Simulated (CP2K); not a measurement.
# BiS: changing the strain (εzz = s)

```xyz
2
Lattice="4.2644 0.0000 0.0000 2.1779 3.6664 0.0000 2.1779 1.2394 3.4505" Properties=species:S:1:pos:R:3 pbc="T T T"
Bi    0.0000    0.0000    0.0000
S     4.3101    2.4529    1.7253
```

The cell comes from a database or a generator and needn't be the form met in nature.

Kept alike: task band structure; functional PBE; k mesh 8 × 8 × 8; occupations fermi-dirac, width 0.05 eV; no spin polarisation. Program: CP2K, POTENTIAL_UZH Bi GTH-PBE-q5, S GTH-PBE-q6; TZVP-MOLOPT-PBE-GTH basis. The mesh is that of the run's cell of 2 atoms. No spin-orbit coupling.

```csv
s,free energy over the lowest row (meV/atom)
-0.04,0.08
-0.02,0.00
0,1.70
0.02,5.42
0.04,11.70
0.06,20.93
```

The cell shown is the unstrained one; x, y and z are its Cartesian axes; atoms keep their fractions. For a metal such a mesh leaves the last digits unconverged.

Q: What does the strain (εzz = s) change here?

A: The free energy is lowest at -0.02, and 20.93 meV an atom higher at 0.06.

Timing: 6 timed runs behind this (PBE band structure; inputs of 2 atoms) took 24 to 29 s of wall time each (median 28 s), on one thread of Arm Neoverse V1. Launch command: `OMP_NUM_THREADS=1 cp2k.psmp -i bis_bands.inp -o bis_bands.out`. The hosts were shared with other jobs, which can slow a run.
